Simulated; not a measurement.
Runs of the program on CrN. The structure is cubic, space group Pm-3m (No. 221). The conventional cell has a = 2.509 Å, b = 2.509 Å, c = 2.509 Å, α = 90.00°, β = 90.00°, γ = 90.00°. Around Cr (site symmetry m-3m) lie 8 N at 2.17 Å. N (site symmetry m-3m) has 8 Cr at 2.17 Å as nearest neighbours. The cell was built by a generator and needn't be a form met in nature.

```csv
task,level,U,cell,k mesh,cutoff (eV),hubbard projectors,double counting,mesh quality,gap on the mesh (eV),pressure (GPa),moment (μB),relaxed volume (Å³/atom)
relaxation of cell and atoms,r2SCAN,-,relaxed,11 × 11 × 11,500,-,-,not flagged,none,0.0,1.07,(a)
relaxation of cell and atoms,r2SCAN+U,Cr d U = 3 eV,relaxed,11 × 11 × 11,500,ortho-atomic (the default),fll (the default),not flagged,none,0.0,3.00,9.76
relaxation of cell and atoms,r2SCAN+U,Cr d U = 2 eV,relaxed,11 × 11 × 11,500,ortho-atomic (the default),fll (the default),not flagged,none,0.0,3.00,9.52
projected density of states,r2SCAN,-,as given,6 × 6 × 6,500,-,-,coarse,none,-2.9,1.10,-
relaxation of cell and atoms,r2SCAN+U,Cr d U = 8 eV,relaxed,11 × 11 × 11,500,ortho-atomic (the default),fll (the default),not flagged,none,0.0,3.00,11.31
relaxation of cell and atoms,r2SCAN+U,Cr d U = 6 eV,relaxed,11 × 11 × 11,500,ortho-atomic (the default),fll (the default),not flagged,none,0.0,3.00,10.62
projected density of states,LDA,-,as given,6 × 6 × 6,420,-,-,coarse,none,(b),1.02,-
relaxation of cell and atoms,r2SCAN+U,Cr d U = 1 eV,relaxed,11 × 11 × 11,500,ortho-atomic (the default),fll (the default),not flagged,none,0.0,1.19,7.91
relaxation of cell and atoms,r2SCAN+U,Cr d U = 5 eV,relaxed,11 × 11 × 11,500,ortho-atomic (the default),fll (the default),not flagged,none,0.0,3.00,10.31
relaxation of cell and atoms,r2SCAN+U,Cr d U = 4 eV,relaxed,11 × 11 × 11,500,ortho-atomic (the default),fll (the default),not flagged,none,0.0,3.00,10.02
projected density of states,PBEsol,-,as given,6 × 6 × 6,420,-,-,coarse,none,-10.3,1.05,-
```

Alike in all rows: potentials or basis built-in PAW; spin collinear, ferromagnetic start; smearing fermi-dirac 0.05 eV.

Problem. Fill in the values left out.

Solution. (a) 7.82; (b) -19.9.

Caveats: some runs use coarse meshes; a cell with one magnetic atom can't hold antiferromagnetic order, which such compounds often take; the PAW data sets come from PBE, with cores solved anew for the run's functional, which leaves a small shift of forces and pressure; the magnetic or orbital state may not be the lowest (some runs); the plane-wave basis is chosen anew once the cell has moved, so the energies of steps on either side of that aren't comparable (some runs); the electronic state changed during the relaxation (some runs); the volume moved by over 15 % (some runs); the density of states is complete only up to the lowest level of the last band computed (some runs).

A gap of «none» marks a metal or a gap under the smearing width.

Timing: 11 timed runs behind this (inputs of 2 atoms) took 1.3 s to 2.2 min of wall time each (median 34 s), on 2 threads of Arm Neoverse V2. For example: r2SCAN cell relaxation, 13 s; r2SCAN+U cell relaxation (7 runs), 32 s to 2.2 min each. Launch command: `dft run input.yaml --threads 2 --pin off --max-ram 5632MiB --backend cpu --events-out ev --progress --plain --runs-dir out`. Each time covers all that its run computed. The hosts were shared, and the program was a development build.
